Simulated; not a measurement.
This Sr2TeO structure is the end of a relaxation. The cell was found from a structure generator's guess, not taken from experiment.

Level of theory: DFT PBE, scalar-relativistic, plane waves, PAW. Cutoff 420 eV, Γ-centred mesh, Gaussian smearing, no spin polarisation.

```yaml
crystal:
  lattice:
    - [4.25178, 0.00000, 0.00000]
    - [0.00000, 3.41341, 4.65914]
    - [0.00000, -3.41341, 4.65914]
  atoms:
    - { symbol: Sr, position: [0.00000, 0.92616, 0.92616] }
    - { symbol: Sr, position: [0.50000, 0.58147, 0.58147] }
    - { symbol: Te, position: [0.00000, 0.29981, 0.29981] }
    - { symbol: O, position: [0.00000, 0.69256, 0.69256] }
```

The zero of energy is the elements' standard structures at the same level (O₂ as a molecule); no fitted shifts are applied.

Question: Find its symmetry and describe it.

Answer: Amm2 (No. 38). Conventional cell: a = 4.252 Å, b = 6.827 Å, c = 9.318 Å. Sr on its first site is surrounded by 1 O at 2.18 Å and 3 Te at 3.48–3.61 Å; Sr on its second site has 2 O at 2.36 Å and 2 Te at 3.38 Å; Te has 5 Sr at 3.38–3.61 Å and 3 O at 3.56–3.66 Å; around O lie 1 Sr at 2.18 Å, 2 Sr at 2.36 Å and 3 Te at 3.56–3.66 Å.

Question: How far does it lie from the elements in energy?

Answer: −1.57 eV/atom. A negative formation energy is needed for stability but isn't enough: competing phases decide.

Question: Is it a metal?

Answer: There is no gap on the 12×8×8 mesh, but valence and conduction bands overlap by only 0.15 eV, so at this level it is a semimetal.

Question: From what recipe could a structure generator have reached it?

Answer: One such recipe: ordered mixture with vacancies on the anion sites of rutile (Amm2, No. 38). Other recipes can lead to the same cell.

The last run used a 12×8×8 mesh (in the run's order of axes) for its 4-atom cell and Gaussian smearing of 0.10 eV. These runs have no spin–orbit coupling, which can matter for Te. The zero gap may come from the functional, which often closes small gaps. The reference form of Te is held partly by dispersion forces, which this level lacks. Symmetry constrained the relaxation, so the result can be a saddle point.

Wall-clock times with 4 atoms in the input, where recorded: PBE single point, 21 s; PBE cell relaxation (2 runs), 6.4 to 9.2 min each. They ran on one thread of Arm Neoverse N1. Launch command: `dft run input.yaml --threads 1 --pin off --max-ram 2560MiB --backend cpu --events-out ev --progress --plain --runs-dir out`. This isn't a like-for-like benchmark. The hosts were shared with other jobs. The program was a development build.
